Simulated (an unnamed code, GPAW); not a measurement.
# furan-2,5-dithiol between two Pd chains: relaxation, then transmission at several levels, part 2 of 3

Wanted: T(E) of furan-2,5-dithiol between two Pd chains at a relaxed geometry in two programs, beside the unrelaxed structure.

GPAW 26.7.0 and the unnamed code; unnamed-code plane waves; relaxation of the junction with the lead ends held (the session's first sound run).

So far. Step 2 (Relaxation): The relaxation lowered the energy of the cell by 0.587 eV.

## (3) Plane-wave reference (PBE)

Plane waves give the reference curve, free of the bias of atom-centred orbitals.

This step: unnamed-code plane waves; Landauer transmission by layers, zero bias (unnamed code).

Contents of input.yaml:

```yaml
crystal:
  lattice:
    - [14.1071481532, 0.0, 0.0]
    - [0.0, 9.0, 0.0]
    - [0.0, 0.0, 45.6141868872]
  atoms:
    - { symbol: Pd, position: [0.5, 0.5, 0.027403755] }
    - { symbol: Pd, position: [0.5, 0.5, 0.0822112649] }
    - { symbol: Pd, position: [0.5, 0.5, 0.1370187748] }
    - { symbol: Pd, position: [0.5, 0.5, 0.1918262847] }
    - { symbol: Pd, position: [0.5, 0.5, 0.2466337946] }
    - { symbol: Pd, position: [0.5, 0.5, 0.3014413045] }
    - { symbol: Pd, position: [0.454798738, 0.4924299147, 0.3548201709] }
    - { symbol: Pd, position: [0.5153251164, 0.4911679375, 0.4094826089] }
    - { symbol: S, position: [0.3944419016, 0.4895660955, 0.4398435594] }
    - { symbol: C, position: [0.403762374, 0.4929039571, 0.4767503327] }
    - { symbol: O, position: [0.4850096672, 0.4924767026, 0.4934800897] }
    - { symbol: H, position: [0.2508637846, 0.4973037143, 0.488317623] }
    - { symbol: C, position: [0.3238577526, 0.4967197193, 0.4958104514] }
    - { symbol: C, position: [0.4574379816, 0.4968728345, 0.5229940511] }
    - { symbol: C, position: [0.3571175062, 0.4990667473, 0.5241617617] }
    - { symbol: S, position: [0.5417629421, 0.4982268441, 0.5491585209] }
    - { symbol: H, position: [0.3168073675, 0.5016779968, 0.5444122584] }
    - { symbol: Pd, position: [0.4934539325, 0.5373596276, 0.5949363225] }
    - { symbol: Pd, position: [0.5170105647, 0.4193319204, 0.6460247593] }
    - { symbol: Pd, position: [0.5, 0.5, 0.6985586955] }
    - { symbol: Pd, position: [0.5, 0.5, 0.7533662054] }
    - { symbol: Pd, position: [0.5, 0.5, 0.8081737153] }
    - { symbol: Pd, position: [0.5, 0.5, 0.8629812252] }
    - { symbol: Pd, position: [0.5, 0.5, 0.9177887351] }
    - { symbol: Pd, position: [0.5, 0.5, 0.972596245] }
kpoints:
  mp_grid: { grid: [1, 1, 2] }
hamiltonian:
  xc: pbe
scf:
  occupations: { method: fermi_dirac, width: 0.1 }
output:
  transmission:
    leads: [[0, 1]]
    e_range: [-2, 2]
    de: 0.025
    kmesh: [1, 1]
    reduced_basis: true
  write_potential: true
  write_density: true
  volumetric_format: npy
```

Run with:

```bash
dft run input.yaml --threads 4 --pin off --max-ram 8192MiB --backend cpu --events-out ev --progress --plain --runs-dir out
```

Numbers of over 12 decimals in the logs are rounded to 6 here.

The log of the run:

```text
[...]
Crystal: 25 atoms, lattice volume = 5791.375 Å³
Basis set: ecut = 420 eV, 113029 PW (Γ)
Bands: 195, of which v1, the nominal top of the filled ones, is band 162 counted from 1 (161 counted from 0)
Symmetry: 1 space group operations
[...]
k-points: 2
[...]
SCF iter   1: F=—  HF=-114932.624352 eV  |F-HF|=—  |Δ(HF+E_count)|=         —  Δρ=4.98e-3  dr2=8.77e0  ethr=1.77e-3  ⟨swp⟩=11.5  Hψ=2123  notcnv=0  defer=20
[...]
SCF iter  13: F=-114932.362959 eV  HF=-114932.362958 eV  |F-HF|=2.72e-7  |Δ(HF+E_count)|=   6.12e-7  Δρ=7.02e-7  dr2=5.31e-8  ethr=3.09e-11  ⟨swp⟩=26.5  Hψ=1744  notcnv=0
[...]
SCF 1 converged in 13 iterations: F = -114932.362959 eV  dr2 = 5.31e-8
[...]
transmission: 8 of 75 steps passed
transmission: 15 of 75 steps passed
[...]
transmission: 75 of 75 steps passed
WARN: The output density's exchange-correlation potential varies sharply where the density is thin. Do not read a vacuum level from v_tot or v_xc, or from such a field of the output density. On a cell that repeats whose density bears no net charge and no dipole along the vacuum's axis use v_es (v_loc + v_h of the components); under efield.dipole_correction with no amplitude use v_es + v_field, which holds any externa [...]
SCF converged after 13 iterations
Free energy (F): -114932.362959 eV
[...]
Internal energy: -114930.751037 eV  (E = F + TS)
E sigma→0 (E₀):  -114931.556998 eV
Entropy (-TS):   -1.611921 eV (-64.477 meV/atom)
Fermi energy:    -3.984517 eV
[...]
--- Band table (eV) ---
  k-point 0: bands = [... 158 lower, -4.1252, -4.0848, -4.0332, -3.9968, -3.9809, -3.9364, -3.8839, -3.8786, ... 29 higher]
  k-point 1: bands = [... 158 lower, -4.1346, -4.0815, -4.0344, -3.9834, -3.9796, -3.9384, -3.8854, -3.8822, ... 29 higher]
--- Transmission ---
  basis      : 1109 plane waves across, 75 finite elements along
  points     : 1, standing for a mesh of 1 x 1
  filling    : by the input's occupations and mesh, since the crystals that have channels conduct as metals do. If one of these is a semiconductor, that mesh has misplaced its level
  energies   : 161 from -2.000000 to 2.000000 eV about the Fermi level, 0.025000 eV apart; the leads are filled to 0.000000 eV, and channels, transmission and decay are at 0.000000 eV
  crystal 0  : Pd1, at the sites [0, 1], period 2.5000 Å, over 30.00 Å; its Hamiltonian steps by up to 1.3 meV
    offset         : up to 0.0000 Å between an atom of the period and one for which it stands
    filled         : 10.9 meV under the level at which it is neutral
    channels       : 4.000000e0 a spin
    conductance    : 2.4342e14 S/m² at 300 K; may be off by some 0.0 % by where its bands' edges are placed, 0.1 % from the distance to neutral
  junction   : crystal 0 to crystal 0, 0.70 to 43.81 Å
    transmission   : 6.498892e-2 a spin
    conductance    : 3.8471e12 S/m² at 300 K (3.8471e12 on every other energy)
    error estimate : 0.0 % from the energy spacing and 0.1 % from band edges of the leads and from resonances (wavevectors taken as independent; lower de), 0.8 % from the steps of its leads' Hamiltonians or their offsets (lay more layers), 3.3 % from the distance to neutral
    resistance     : 2.5582e-1 Ω µm² beyond half of each lead's own
```

It took 5.5 h on 4 threads of Arm Neoverse N1, shared host; peak memory 6.7 GiB.

Numbers from this step:

```
free energy                                             : -114932.3630 eV
lead level                                              : 0 eV from the Fermi level
transmission at the Fermi level (one spin)              : 0.06499
open channels of the lead at the Fermi level (one spin) : 4
step of the potential along the lead                    : 1.3 meV
offset of the lead                                      : 0 Å
filling of the lead less its bulk value, in size        : 10.9 meV
conductance                                             : 0.06304 G₀
```

One spin. Table of transmission, zone mean by energy, zero at the Fermi level:

| energy (eV) | transmission, zone mean |
| --- | --- |
| -2.000 | 0.0360 |
| -1.800 | 0.223 |
| -1.600 | 0.336 |
| -1.475 | 0.354 |
| -1.400 | 0.339 |
| -1.200 | 0.0961 |
| -1.000 | 0.0591 |
| -0.900 | 0.500 |
| -0.800 | 0.253 |
| -0.600 | 0.159 |
| -0.500 | 0.955 |
| -0.400 | 0.241 |
| -0.200 | 0.0846 |
| 0.000 | 0.0650 |
| 0.200 | 4.2e-5 |
| 0.300 | 0.193 |
| 0.400 | 0.00359 |
| 0.600 | 8.7e-4 |
| 0.800 | 5.0e-4 |
| 1.000 | 3.6e-4 |
| 1.200 | 3.0e-4 |
| 1.400 | 2.7e-4 |
| 1.600 | 2.8e-4 |
| 1.800 | 3.3e-4 |
| 2.000 | 4.4e-4 |

One spin. Table of open channels, zone mean by energy, zero at the Fermi level:

| energy (eV) | open channels, zone mean |
| --- | --- |
| -2.000 | 3 |
| -1.800 | 3 |
| -1.600 | 3 |
| -1.400 | 3 |
| -1.200 | 3 |
| -1.000 | 5 |
| -0.800 | 5 |
| -0.600 | 5 |
| -0.400 | 4 |
| -0.200 | 4 |
| 0.000 | 4 |
| 0.200 | 1 |
| 0.400 | 1 |
| 0.600 | 1 |
| 0.800 | 1 |
| 1.000 | 1 |
| 1.200 | 1 |
| 1.400 | 1 |
| 1.600 | 1 |
| 1.800 | 1 |
| 2.000 | 1 |

Crystal 0, spin -, k parallel (0, 0); distinct values, listed up to 1.5 1/Å. Table of Im kz of the slowest decaying states by energy, zero at the Fermi level:

| energy (eV) | decay 1 (Å⁻¹) | decay 2 (Å⁻¹) | decay 3 (Å⁻¹) | decay 4 (Å⁻¹) |
| --- | --- | --- | --- | --- |
| -2.000 | 0.728 | 0.817 | 0.818 | 1.31 |
| -1.800 | 0.678 | 0.726 | 0.727 | 1.29 |
| -1.600 | 0.611 | 0.612 | 0.624 | 1.27 |
| -1.400 | 0.448 | 0.449 | 0.565 | 1.25 |
| -1.200 | 0.0261 | 0.0328 | 0.497 | 1.23 |
| -1.000 | 0.418 | 1.21 | 1.26 | 1.27 |
| -0.800 | 0.320 | 1.19 | 1.24 | 1.25 |
| -0.600 | 0.173 | 1.17 | 1.22 | 1.22 |
| -0.400 | 0.400 | 0.400 | 1.15 | 1.20 |
| -0.200 | 0.554 | 1.12 | 1.18 | 1.18 |
| 0.000 | 0.658 | 1.10 | 1.16 | 1.16 |
| 0.200 | 0.0868 | 0.0871 | 0.101 | 0.736 |
| 0.400 | 0.177 | 0.177 | 0.225 | 0.798 |
| 0.600 | 0.228 | 0.228 | 0.301 | 0.850 |
| 0.800 | 0.263 | 0.263 | 0.361 | 0.895 |
| 1.000 | 0.288 | 0.289 | 0.411 | 0.933 |
| 1.200 | 0.306 | 0.307 | 0.454 | 0.963 |
| 1.400 | 0.318 | 0.320 | 0.491 | 0.939 |
| 1.600 | 0.325 | 0.327 | 0.525 | 0.916 |
| 1.800 | 0.327 | 0.330 | 0.554 | 0.892 |
| 2.000 | 0.323 | 0.327 | 0.581 | 0.868 |

Crystal 0, spin -, k parallel (0, 0). Re kz of states that move upwards against energy, zero at the Fermi level:

| energy (eV) | channel 1 (Å⁻¹) | channel 2 (Å⁻¹) | channel 3 (Å⁻¹) | channel 4 (Å⁻¹) | channel 5 (Å⁻¹) |
| --- | --- | --- | --- | --- | --- |
| -2.0000 | -0.781 | -0.780 | 0.603 | - | - |
| -1.7500 | -0.694 | -0.694 | 0.646 | - | - |
| -1.5000 | -0.615 | -0.615 | 0.689 | - | - |
| -1.2500 | -0.541 | -0.541 | 0.735 | - | - |
| -1.0000 | -0.470 | -0.470 | 0.493 | 0.493 | 0.783 |
| -0.7500 | -0.398 | -0.398 | 0.825 | 0.825 | 0.837 |
| -0.5000 | -0.325 | -0.324 | 0.0781 | 0.899 | - |
| -0.2500 | -0.244 | -0.243 | 0.308 | 0.975 | - |
| 0.0000 | -0.141 | -0.141 | 0.425 | 1.08 | - |
| 0.2500 | 0.513 | - | - | - | - |
| 0.5000 | 0.584 | - | - | - | - |
| 0.7500 | 0.644 | - | - | - | - |
| 1.0000 | 0.695 | - | - | - | - |
| 1.2500 | 0.740 | - | - | - | - |
| 1.5000 | 0.781 | - | - | - | - |
| 1.7500 | 0.818 | - | - | - | - |
| 2.0000 | 0.853 | - | - | - | - |

The electrostatic potential energy of an electron (with the applied field's), less the Fermi level, planar mean oscillates, so the rows of the table below give means over windows of 2.42 Å about each position, cut where the curve ends. Its first 14 maxima inside the range that stand out by 2 % of the span (Å: eV): 2.6: 5.13, 5.0: 5.13, 7.6: 5.12, 10.0: 5.10, 12.5: 5.08, 15.0: 4.98, 17.4: 4.83, 19.5: 4.12, 21.0: 4.59, 23.2: 4.21, 24.5: 3.87, 26.1: 4.68, 28.4: 4.81, 30.6: 4.99. Its first 14 minima: 1.3: 4.10, 3.7: 4.10, 6.3: 4.09, 8.7: 4.08, 11.3: 4.05, 13.8: 4.02, 16.3: 3.90, 18.7: 3.74, 20.0: 4.06, 22.5: 3.35, 23.9: 3.35, 24.8: 3.75, 27.1: 3.83, 29.5: 3.93.

Electrostatic potential energy of an electron (with the applied field's), less the Fermi level, planar mean against z; means over each step:

z (Å), electrostatic potential energy of an electron (with the applied field's), less the Fermi level, planar mean (eV) and a bar from the least value:
```
     1.21       4.64 ##############################
     3.63       4.64 ##############################
     6.05       4.63 ##############################
     8.47       4.62 #############################
    10.89       4.60 #############################
    13.31       4.57 ############################
    15.73       4.46 ########################
    18.15       4.30 ###################
    20.57       4.23 #################
    22.99       3.67 
    25.41       4.15 ###############
    27.83       4.34 #####################
    30.25       4.49 #########################
    32.67       4.60 ############################
    35.09       4.62 #############################
    37.51       4.64 ##############################
    39.93       4.65 ##############################
    42.35       4.65 ##############################
    44.77       4.53 ##########################
```

The valence density, planar mean oscillates, so the rows of the table below give means over windows of 2.42 Å about each position, cut where the curve ends. Its first 14 maxima inside the range that stand out by 2 % of the span (Å: e/Å³): 1.3: 0.135, 3.7: 0.134, 6.3: 0.135, 8.7: 0.134, 11.3: 0.135, 13.7: 0.133, 16.3: 0.133, 18.7: 0.137, 22.4: 0.0928, 24.1: 0.0577, 27.1: 0.134, 29.5: 0.134, 31.9: 0.133, 34.4: 0.135. Its first 14 minima: 2.6: 0.00961, 5.0: 0.00948, 7.6: 0.00959, 10.0: 0.00947, 12.5: 0.00962, 15.0: 0.0102, 17.4: 0.00879, 21.0: 0.0198, 23.2: 0.0427, 26.1: 0.0161, 28.2: 0.0110, 30.6: 0.0108, 33.1: 0.00955, 35.6: 0.00949.

Table of valence density, planar mean by z; means over each step:

| z (Å) | valence density, planar mean (e/Å³) |
| --- | --- |
| 1.21 | 0.0583 |
| 3.63 | 0.0582 |
| 6.05 | 0.0582 |
| 8.47 | 0.0582 |
| 10.89 | 0.0580 |
| 13.31 | 0.0580 |
| 15.73 | 0.0585 |
| 18.15 | 0.0599 |
| 20.57 | 0.0293 |
| 22.99 | 0.0610 |
| 25.41 | 0.0347 |
| 27.83 | 0.0612 |
| 30.25 | 0.0595 |
| 32.67 | 0.0562 |
| 35.09 | 0.0566 |
| 37.51 | 0.0571 |
| 39.93 | 0.0575 |
| 42.35 | 0.0578 |
| 44.77 | 0.0704 |

T at the Fermi level is 0.0650 of 4 open channels a spin.

## (4) GPAW, dzp

Localised orbitals split the wire into layers that couple to their neighbours alone, which is what the Green's function method needs; double zeta with polarisation is the usual level for numbers.

This step: GPAW LCAO, PAW setups; Landauer transmission from Green's functions with principal layers (ASE), zero bias (GPAW 26.7.0).

Contents of run.py:

```python
import json
import numpy as np
from ase import Atoms
from ase.transport.calculators import TransportCalculator
from gpaw import GPAW, FermiDirac
from gpaw.lcao.tools import get_lcao_hamiltonian
from scipy.linalg import eigh

# The junction with lead layers at both ends, along the third cell vector
device = Atoms(
    ['Pd', 'Pd', 'Pd', 'Pd', 'Pd', 'Pd', 'Pd', 'Pd', 'S', 'C', 'O', 'H', 'C', 'C', 'C', 'S', 'H', 'Pd', 'Pd', 'Pd', 'Pd', 'Pd', 'Pd', 'Pd', 'Pd'],
    positions=[
        [7.05357, 4.50000, 1.25000],
        [7.05357, 4.50000, 3.75000],
        [7.05357, 4.50000, 6.25000],
        [7.05357, 4.50000, 8.75000],
        [7.05357, 4.50000, 11.25000],
        [7.05357, 4.50000, 13.75000],
        [6.41591, 4.43187, 16.18483],
        [7.26977, 4.42051, 18.67822],
        [5.56445, 4.40609, 20.06311],
        [5.69594, 4.43614, 21.74658],
        [6.84210, 4.43229, 22.50969],
        [3.53897, 4.47573, 22.27421],
        [4.56871, 4.47048, 22.61599],
        [6.45315, 4.47186, 23.85595],
        [5.03791, 4.49160, 23.90921],
        [7.64273, 4.48404, 25.04942],
        [4.46925, 4.51510, 24.83292],
        [6.96123, 4.83624, 27.13754],
        [7.29354, 3.77399, 29.46789],
        [7.05357, 4.50000, 31.86419],
        [7.05357, 4.50000, 34.36419],
        [7.05357, 4.50000, 36.86419],
        [7.05357, 4.50000, 39.36419],
        [7.05357, 4.50000, 41.86419],
        [7.05357, 4.50000, 44.36419]],
    cell=[[14.10715, 0.0, 0.0], [0.0, 9.0, 0.0], [0.0, 0.0, 45.61419]],
    pbc=True)

# One principal layer of the lead: the first 5 atoms of the device
lead = Atoms(
    ['Pd', 'Pd', 'Pd', 'Pd', 'Pd'],
    positions=[
        [7.05357, 4.50000, 1.25000],
        [7.05357, 4.50000, 3.75000],
        [7.05357, 4.50000, 6.25000],
        [7.05357, 4.50000, 8.75000],
        [7.05357, 4.50000, 11.25000]],
    cell=[[14.10715, 0.0, 0.0], [0.0, 9.0, 0.0], [0.0, 0.0, 12.5]],
    pbc=True)

settings = dict(mode='lcao', basis='dzp', xc='PBE', h=0.18,
                occupations=FermiDirac(0.1), maxiter=250,
                mixer=dict(beta=0.1, nmaxold=8, weight=100.0),
                convergence=dict(density=0.0001))
energies = np.arange(-2, 2 + 1e-9, 0.025)
eta = 0.0001
n1, n2 = 1, 1
# k and -k transmit alike, so half of the mesh across the current serves
mesh = [(i, j) for i in range(n1) for j in range(n2) if (i, j) <= (-i % n1, -j % n2)]
weights = np.array([1 if (i, j) == (-i % n1, -j % n2) else 2 for i, j in mesh]) / (n1 * n2)

# [... helper functions left out ...]
fermi_lead = ground_state(lead, (1, 1, 9), 'lead.txt')
fermi_device = ground_state(device, (1, 1, 2), 'device.txt')
# [... loop over the mesh left out, but for ...]
        # Shift the lead onto the potential of the device's first layer
        shift = ((H[:, 0, 0] - H0[:, 0, 0]) / S0[0, 0]).real.mean()
# [...]
kT = 8.617333e-5 * 300
bias = [0.1, 0.2, 0.5, 1.0, 1.5, 2.0]
# [... integrals and printing left out ...]
```

Run with:

```bash
OMP_NUM_THREADS=1 OPENBLAS_NUM_THREADS=1 python run.py
```

The log of the run:

```text
basis functions: device 533, principal layer 135
Fermi level: lead -4.4007 eV, device -4.2090 eV; lead shifted by -0.0023 eV
largest coupling past the next layer 1.07e-04 eV, largest misfit of the first layer 0.030 eV
  E-E_F (eV)   T (one spin)  channels
    -2.000    3.3213e-02    3.0000
    -1.975    4.1067e-02    3.0000
    -1.950    5.1171e-02    3.0000
    -1.925    6.4289e-02    3.0000
    -1.900    8.1005e-02    3.0000
    -1.875    1.0281e-01    3.0000
    -1.850    1.2973e-01    3.0000
    -1.825    1.6135e-01    3.0000
    -1.800    1.9558e-01    3.0000
    -1.775    2.2893e-01    3.0000
    -1.750    2.5786e-01    3.0000
    -1.725    2.8053e-01    3.0000
    -1.700    2.9738e-01    3.0000
    -1.675    3.1024e-01    3.0000
    -1.650    3.2122e-01    3.0000
    -1.625    3.3182e-01    3.0000
[...]
1.825    2.3609e-04    1.0000
     1.850    2.4370e-04    1.0000
     1.875    2.5220e-04    1.0000
     1.900    2.6169e-04    1.0000
     1.925    2.7227e-04    1.0000
     1.950    2.8404e-04    1.0000
     1.975    2.9714e-04    1.0000
     2.000    3.1171e-04    1.0000
conductance at 300 K: 0.05721 G0 a cell; thermopower 26.45 uV/K
current from the zero-bias T(E) at 0.1 V: 0.43681 uA
current from the zero-bias T(E) at 0.2 V: 0.83385 uA
current from the zero-bias T(E) at 0.5 V: 1.9882 uA
current from the zero-bias T(E) at 1.0 V: 8.7625 uA
current from the zero-bias T(E) at 1.5 V: 12.627 uA
current from the zero-bias T(E) at 2.0 V: 15.955 uA
```

Numbers from this step:

- conductance: 0.05721 G₀
- largest coupling past the next principal layer: 1.07e-4 eV
- largest misfit of the first principal layer: 0.03030 eV
- shift that aligns the lead: -0.002251 eV
- basis functions of the junction: 533
- basis functions of a principal layer: 135
- transmission at the Fermi level (one spin): 0.05921

One spin. The transmission, zone mean by energy, zero at the Fermi level:

| energy (eV) | transmission, zone mean |
| --- | --- |
| -2.000 | 0.0332 |
| -1.900 | 0.0810 |
| -1.800 | 0.196 |
| -1.700 | 0.297 |
| -1.600 | 0.343 |
| -1.500 | 0.394 |
| -1.400 | 0.427 |
| -1.300 | 0.376 |
| -1.200 | 0.220 |
| -1.100 | 0.0811 |
| -1.000 | 0.0368 |
| -0.900 | 0.103 |
| -0.825 | 0.414 |
| -0.800 | 0.280 |
| -0.700 | 0.161 |
| -0.600 | 0.190 |
| -0.500 | 0.213 |
| -0.450 | 0.959 |
| -0.400 | 0.418 |
| -0.300 | 0.200 |
| -0.200 | 0.0833 |
| -0.100 | 0.0711 |
| 0.000 | 0.0592 |
| 0.100 | 0.0279 |
| 0.200 | 2.3e-4 |
| 0.275 | 0.102 |
| 0.300 | 0.0457 |
| 0.400 | 0.00252 |
| 0.500 | 0.00113 |
| 0.600 | 7.1e-4 |
| 0.700 | 5.1e-4 |
| 0.800 | 4.0e-4 |
| 0.900 | 3.3e-4 |
| 1.000 | 2.8e-4 |
| 1.100 | 2.4e-4 |
| 1.200 | 2.2e-4 |
| 1.300 | 2.1e-4 |
| 1.400 | 2.0e-4 |
| 1.500 | 1.9e-4 |
| 1.600 | 2.0e-4 |
| 1.700 | 2.1e-4 |
| 1.800 | 2.3e-4 |
| 1.900 | 2.6e-4 |
| 2.000 | 3.1e-4 |

Crossings of the lead's bands, unfolded to its shortest repeat. Open channels, zone mean against energy, zero at the Fermi level:

| energy (eV) | open channels, zone mean |
| --- | --- |
| -2.000 | 3 |
| -1.900 | 3 |
| -1.800 | 3 |
| -1.700 | 3 |
| -1.600 | 3 |
| -1.500 | 3 |
| -1.400 | 3 |
| -1.300 | 3 |
| -1.200 | 3 |
| -1.100 | 3 |
| -1.000 | 5 |
| -0.900 | 5 |
| -0.800 | 5 |
| -0.700 | 5 |
| -0.600 | 5 |
| -0.500 | 5 |
| -0.400 | 4 |
| -0.300 | 4 |
| -0.200 | 4 |
| -0.100 | 4 |
| 0.000 | 4 |
| 0.100 | 4 |
| 0.200 | 1 |
| 0.300 | 1 |
| 0.400 | 1 |
| 0.500 | 1 |
| 0.600 | 1 |
| 0.700 | 1 |
| 0.800 | 1 |
| 0.900 | 1 |
| 1.000 | 1 |
| 1.100 | 1 |
| 1.200 | 1 |
| 1.300 | 1 |
| 1.400 | 1 |
| 1.500 | 1 |
| 1.600 | 1 |
| 1.700 | 1 |
| 1.800 | 1 |
| 1.900 | 1 |
| 2.000 | 1 |

Not self-consistent under bias; the bias window is split evenly. The current through one cell, from the zero-bias transmission by bias:

| bias (V) | current through one cell, from the zero-bias transmission (μA) |
| --- | --- |
| 0.100 | 0.437 |
| 0.200 | 0.834 |
| 0.500 | 1.99 |
| 1.000 | 8.76 |
| 1.500 | 12.6 |
| 2.000 | 16.0 |

Table of transmission of the three most open eigenchannels by energy, zero at the Fermi level:

| energy (eV) | channel 1 | channel 2 | channel 3 |
| --- | --- | --- | --- |
| -2.000 | 0.0300 | 0.00318 | 1.0e-5 |
| -1.800 | 0.186 | 0.00955 | 3.2e-5 |
| -1.600 | 0.321 | 0.0221 | 7.2e-5 |
| -1.400 | 0.388 | 0.0389 | 1.2e-4 |
| -1.200 | 0.191 | 0.0293 | 1.7e-4 |
| -1.000 | 0.0323 | 0.00428 | 2.5e-4 |
| -0.800 | 0.257 | 0.0219 | 2.4e-4 |
| -0.600 | 0.172 | 0.0178 | 1.3e-4 |
| -0.400 | 0.395 | 0.0226 | 1.0e-4 |
| -0.200 | 0.0755 | 0.00744 | 4.0e-4 |
| 0.000 | 0.0560 | 0.00297 | 2.9e-4 |
| 0.200 | 2.3e-4 | 3.4e-10 | 7.3e-11 |
| 0.400 | 0.00252 | 6.4e-10 | 0 |
| 0.600 | 7.1e-4 | 7.0e-10 | 0 |
| 0.800 | 4.0e-4 | 7.5e-10 | 0 |
| 1.000 | 2.8e-4 | 8.1e-10 | 0 |
| 1.200 | 2.2e-4 | 8.8e-10 | 0 |
| 1.400 | 2.0e-4 | 9.4e-10 | 0 |
| 1.600 | 2.0e-4 | 9.9e-10 | 0 |
| 1.800 | 2.3e-4 | 1.0e-9 | 0 |
| 2.000 | 3.1e-4 | 1.0e-9 | 0 |

At the Fermi level T is 0.0592 against 0.0650 in plane waves. Couplings past the next layer reach 1.1e-4 eV, small enough to drop; the matrix elements of the cell's first layer differ from the bulk lead's by up to 0.030 eV. That layer keeps its own values in the calculation, and only beyond it is the lead taken as perfect. The Fermi levels of lead and junction count from different zeros of potential, one for each periodic cell; with both set to zero, the small remaining shift is what aligns them. By hand: G = 0.05721 × 77.48 μS = 4.43 μS, a resistance of 226 kΩ; at 0.1 V a linear junction would pass 0.443 μA, and the integral over the bias window gives 0.437 μA.

[end of part 2 of 3]

[Logs are printed without paths, hosts, clocks, repeated set-up lines and the standing remarks that a program may print on its own settings, such as how far it seeks lower states.]

[Hosts, paths, dates, database ids (printed as entryN), source tags and the programs' standing remarks are cut or masked in the printed files.]
